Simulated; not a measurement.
Polymorphs of Be3AgRh4

Theory: DFT PBE, scalar-relativistic, plane waves, PAW. Settings: cutoff 420 eV, Γ-centred meshes spaced at most about 0.3 Å⁻¹, and about 0.25 Å⁻¹ or finer for metals (2π included), Gaussian smearing. No spin polarisation.

The zero of energy is the elements' standard structures at the same level; no fitted shifts are applied.

All energies are static (0 K, no zero-point motion). The comparison covers the computed candidates alone.

Invented guesses were relaxed alike, and ends that match in structure were merged. ΔE counts from the first row. Coordination counts all near atoms (those within 1.25 times the shortest distance at each site; a plus sign parts nearer from farther groups; a slash parts the counts of unlike sites).

| # | reached from | type and space group | atoms | Å³/atom | coordination | ΔE (meV/atom) | gap on mesh (eV) |
| --- | --- | --- | --- | --- | --- | --- | --- |
| 1 | Mn4Te3Se type (P-6m2) | P-6m2 (No. 187) | 8 | 12.4 | Be 6+6, Ag 12, Rh 3+6/6+6 | 0 | 0.00 |
| 2 | Ti3MoAs4 type (P-3m1) | P-3m1 (No. 164) | 8 | 12.4 | Be 6+6, Ag 12, Rh 3+6/6+6 | 19 | 0.00 |
| 3 | TaTl3S4 type (I-43m), changed on relaxing | Im-3m (No. 229) | 8 | 12.4 | Be 8+6, Ag 8+6, Rh 8+6 | 134 | 0.00 |

The lowest: Space group P-6m2 (No. 187), hexagonal, a = 2.754 Å, c = 15.134 Å. Around Be on a site of symmetry -6m2 lie 6 Rh at 2.34 Å and 6 Be at 2.75 Å; Be on a site of symmetry 3m is surrounded by 6 Rh at 2.30–2.36 Å and 6 Be at 2.75 Å; Ag is surrounded by 6 Ag at 2.75 Å and 6 Rh at 2.91 Å; Rh on its first site has 3 Be at 2.30 Å, 6 Rh at 2.75 Å and 3 Ag at 2.91 Å; Rh on its second site has 6 Be at 2.34–2.36 Å and 6 Rh at 2.75 Å. Its energy over the elements is −0.27 eV/atom. Whether it is stable depends on the other phases of the system, which aren't compared here. An observed structure of this formula, if there is one, may be missing.

```cif
data_structure
_symmetry_space_group_name_H-M 'P-6m2'
_symmetry_Int_Tables_number 187
_cell_length_a 2.7536
_cell_length_b 2.7536
_cell_length_c 15.1339
_cell_angle_alpha 90.000
_cell_angle_beta 90.000
_cell_angle_gamma 120.000
_cell_volume 99.38
loop_
_atom_site_label
_atom_site_type_symbol
_atom_site_symmetry_multiplicity
_atom_site_Wyckoff_symbol
_atom_site_fract_x
_atom_site_fract_y
_atom_site_fract_z
_atom_site_occupancy
Be1 Be 1 f 0.66667 0.33333 0.50000 1
Be2 Be 2 h 0.33333 0.66667 0.27126 1
Ag1 Ag 1 e 0.66667 0.33333 0.00000 1
Rh1 Rh 2 g 0.00000 0.00000 0.16099 1
Rh2 Rh 2 g 0.00000 0.00000 0.61360 1
```

The second: Space group P-3m1 (No. 164), trigonal, a = 2.760 Å, c = 15.075 Å. Be on a site of symmetry -3m is surrounded by 6 Rh at 2.34 Å and 6 Be at 2.76 Å; Be on a site of symmetry 3m is surrounded by 6 Rh at 2.31–2.36 Å and 6 Be at 2.76 Å; around Ag lie 6 Ag at 2.76 Å and 6 Rh at 2.89 Å; Rh on its first site is surrounded by 3 Be at 2.31 Å, 6 Rh at 2.76 Å and 3 Ag at 2.89 Å; 1 more site not described. Counting all near atoms, the first and the second both have Be 6+6, Ag 12, Rh 3+6/6+6. Cells relaxed within their symmetry can be saddle points. Some structure types and database cells were kept out of the candidates from the start, so a known form may be missing.
